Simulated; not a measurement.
Structure: In4As3N, ordered on the zincblende lattice (Amm2) with 8 atoms a cell, at its r2SCAN minimum. Space group Amm2 (No. 38), orthorhombic; conventional cell a = 4.102 Å, b = 8.288 Å, c = 11.681 Å, 24.82 Å³ an atom. N is surrounded by 4 In at 2.23–2.36 Å; As is surrounded by 4 In at 2.56–2.69 Å; As is surrounded by 4 In at 2.57–2.64 Å; In is surrounded by 2 N at 2.36 Å and 2 As at 2.69 Å; In is surrounded by 1 N at 2.23 Å and 3 As at 2.62–2.64 Å; In is surrounded by 4 As at 2.56–2.57 Å.

```yaml
crystal:
  lattice:
    - [4.10235, 0.00000, 0.00000]
    - [0.00000, 4.14420, 5.84065]
    - [0.00000, -4.14420, 5.84065]
  atoms:
    - { symbol: N, position: [0.00000, 0.00148, 0.00148] }
    - { symbol: As, position: [0.50000, 0.99373, 0.50472] }
    - { symbol: As, position: [0.50000, 0.50472, 0.99373] }
    - { symbol: As, position: [0.00000, 0.50411, 0.50411] }
    - { symbol: In, position: [0.50000, 0.90111, 0.90111] }
    - { symbol: In, position: [0.00000, 0.89144, 0.33170] }
    - { symbol: In, position: [0.00000, 0.33170, 0.89144] }
    - { symbol: In, position: [0.50000, 0.37173, 0.37173] }
```

3 runs of the program on this cell differ in the functional (and in the settings that go with it). Levels are in eV from each run's valence top; v1 is the last filled band, c1 the first empty one.

Run A, mean stress +2.3 GPa (compression positive):

| point | v4 | v3 | v2 | v1 | c1 | c2 |
| --- | --- | --- | --- | --- | --- | --- |
| Γ | -1.33 | -0.62 | -0.17 | 0.00 | 0.13 | 1.30 |
| Y | -1.20 | -1.10 | -0.90 | -0.70 | 1.08 | 1.81 |
| C₀ | -1.37 | -1.20 | -1.00 | -0.41 | 0.90 | 2.08 |

Run B, mean stress -0.2 GPa (compression positive):

| point | v4 | v3 | v2 | v1 | c1 | c2 |
| --- | --- | --- | --- | --- | --- | --- |
| Γ | -1.24 | -0.69 | -0.19 | 0.00 | 0.22 | 2.00 |
| Y | -1.32 | -1.18 | -0.96 | -0.76 | 1.68 | 2.53 |
| C₀ | -1.48 | -1.30 | -1.08 | -0.43 | 1.50 | 2.83 |

Run C, mean stress 0.0 GPa (compression positive):

| point | v4 | v3 | v2 | v1 | c1 | c2 |
| --- | --- | --- | --- | --- | --- | --- |
| Γ | -1.41 | -0.66 | -0.18 | 0.00 | 0.13 | 1.68 |
| Y | -1.25 | -1.14 | -0.92 | -0.73 | 1.30 | 2.11 |
| C₀ | -1.40 | -1.24 | -1.04 | -0.43 | 1.11 | 2.39 |

**Question.** Match the runs to PBE, r2SCAN, HSE06.

**Answer.** A is PBE, B is HSE06, C is r2SCAN. In order of the gap: PBE none (overlap 0.19), r2SCAN none (overlap 0.09), HSE06 0.15 eV.

These are computed values for a spin-unpolarised cell that may be hypothetical; none is a measurement.

No spin-orbit coupling is included; it can move band edges with weight on the heavy atoms by tenths of an eV.

The program warns that its thresholds are loose for a hybrid's stress.

Where bands overlap, v1 and c1 are numbered by the electron count and aren't everywhere filled or empty.

Where bands overlap the cell is a metal at that level, and these k meshes limit energies, forces and stress. Overlaps of a few tenths of an eV in semilocal functionals can be an artefact that a hybrid or GW lifts.

The meshes of the hybrids are coarse, so their gaps aren't converged to the digits shown.

Wall time of the runs with 8 atoms in the input: r2SCAN single point, 19 s; PBE band structure, 20 s; PBE relaxation, 78 s; r2SCAN relaxation, 82 s; HSE06 single point, 2.5 min. They ran on 4 threads of Intel Xeon Platinum 8175M (Skylake/Cascade Lake). Launch command: `dft run input.yaml --threads 4 --pin off --max-ram 6451MiB --backend cpu --events-out ev --progress --plain --runs-dir out`. This isn't a like-for-like benchmark. The hosts were shared, and the program was a development build.
